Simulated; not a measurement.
PbTe built on the zincblende prototype, relaxed with r2SCAN, was run in a PAW code under altered settings. All numbers are computed, without spin polarisation but where a row says otherwise.

```xyz
2
Lattice="0.0000 3.6415 3.6415 3.6415 0.0000 3.6415 3.6415 3.6415 0.0000" Properties=species:S:1:pos:R:3 pbc="T T T"
Pb    0.0000    0.0000    0.0000
Te    1.8207    1.8207    1.8207
```

The base run's other keys:
```yaml
kpoints:
  mp_grid: { grid: [4, 4, 4] }
hamiltonian:
  xc: pbe
scf:
  occupations: { method: fixed }
  n_extra_bands: 4
```

It takes 7 iterations with 1917 plane waves at 420 eV and 8 k points, and leaves a mean stress of +0.49 GPa. The gap over this mesh is 0.589 eV. It ran on 4 threads of Arm Neoverse V1 (shared host).

Outcomes, with energy and stress as changes against the base:
```
                                    setting            outcome  ΔF (meV/atom)  Δ mean stress (GPa)  gap on the mesh (eV)  iterations  wall time
                         basis.ecutwfc: 300  converged, warned            +52                -0.03                 0.590           6     0.42 s
                            scf.max_iter: 5      not converged              –                    –                     –           5     0.58 s
            scf.mixing.preconditioner: none          converged            0.0                 0.00                 0.589           7     0.71 s
            kpoints.mp_grid.grid: [8, 8, 1]  converged, warned           +283                +1.82                 0.871           7      1.4 s
                         basis.ecutwfc: 500          converged           -0.7                 0.00                 0.589           7     0.76 s
                         basis.ecutwfc: 160  converged, warned         +29550                -6.48                 1.033           8     0.37 s
                            scf.max_iter: 1      not converged              –                    –                     –           1     0.38 s
                       scf.n_extra_bands: 1          converged            0.0                 0.00                 0.589           7     0.65 s
     scf.occupations: methfessel_paxton 0.5          converged           +3.9                -0.04                 0.590           8      0.7 s
    hamiltonian.pseudopotentials: ultrasoft            refused              –                    –                     –           –     0.01 s
             scf.occupations: gaussian 0.05          converged            0.0                 0.00                 0.589           7     0.71 s
          scf.occupations: fermi_dirac 0.05          converged            0.0                 0.00                 0.589           7     0.69 s
hamiltonian.xc: r2scan (cutoff then 500 eV)          converged              –                -0.53                 0.752           6      1.6 s
                     hamiltonian.xc: pbesol          converged              –                -1.38                 0.526           6     0.74 s
```
A dash marks a value that wasn't obtained or can't be compared. Stress is positive in compression. Its mean hides that meshes of lower symmetry stress the axes unequally. The base took 0.88 s.

- basis.ecutwfc: 300. 1139 plane waves in place of 1917. The free energy moves by +52 meV an atom, the mean stress by -0.03 GPa and the gap on the mesh by +0.001 eV (to 0.590). The basis is too small: these are errors of the cutoff. Warned: cutoff below recommended.
- scf.max_iter: 5. No converged result was reached. It stopped after 5 iterations; the base needs 7. Nothing that it printed is a property of the solid. Error: did not converge after 5 iterations: dr2 = 1.39e-6 (threshold 1.00e-7), under the density mixer `msr1`, which `scf.mixing.algorithm: auto` chose by the deck's other keys (type `scf.mixing.algorithm: msr1` to keep it) […]
- kpoints.mp_grid.grid: [8, 8, 1]. The free energy moves by +283 meV an atom, the mean stress by +1.82 GPa (single components by up to 5.7) and the gap on the mesh by +0.282 eV (to 0.871). The mesh breaks the crystal's symmetry, so the stress, and any force that symmetry no longer fixes, lose it too. The gap changes mostly because other points are sampled; a mesh that misses a band edge overestimates it. The mesh is too coarse. Warned: symmetry narrowed by mesh.
- basis.ecutwfc: 160. 459 plane waves in place of 1917. The free energy moves by +29550 meV an atom, the mean stress by -6.48 GPa and the gap on the mesh by +0.444 eV (to 1.033). The basis is too small: these are errors of the cutoff. Warned: cutoff below recommended.
- scf.max_iter: 1. The run did not converge. It stopped after 1 iteration; the base needs 7. Nothing that it printed is a property of the solid. Error: did not converge after 1 iteration: dr2 = 1.49e-2 (threshold 1.00e-7), under the density mixer `msr1`, which `scf.mixing.algorithm: auto` chose by the deck's other keys (type `scf.mixing.algorithm: msr1` to keep it) […]
- hamiltonian.pseudopotentials: ultrasoft. The input is refused before any iteration. Error: YAML parse error: line 13 column 29: unknown variant `uspp`, expected one of nc, nc_fr, paw, paw_fr, all_electron
- hamiltonian.xc: r2scan. The cutoff follows the functional, from 420 to 500 eV. The mean stress moves by -0.53 GPa and the gap on the mesh by +0.163 eV (to 0.752). It's another functional on the same cell, so totals aren't comparable.
- hamiltonian.xc: pbesol. The mean stress moves by -1.38 GPa and the gap on the mesh by -0.063 eV (to 0.526). It's another functional on the same cell, so totals aren't comparable.

Within 1 meV an atom, 0.1 GPa and 0.005 eV of the base stay: scf.mixing.preconditioner: none; basis.ecutwfc: 500; scf.n_extra_bands: 1; scf.occupations: gaussian 0.05; scf.occupations: fermi_dirac 0.05.

Spin-orbit coupling is left out; in compounds of Pb, Bi, Tl or Hg it can lower a gap by up to about 1 eV, split its edges or invert the bands.
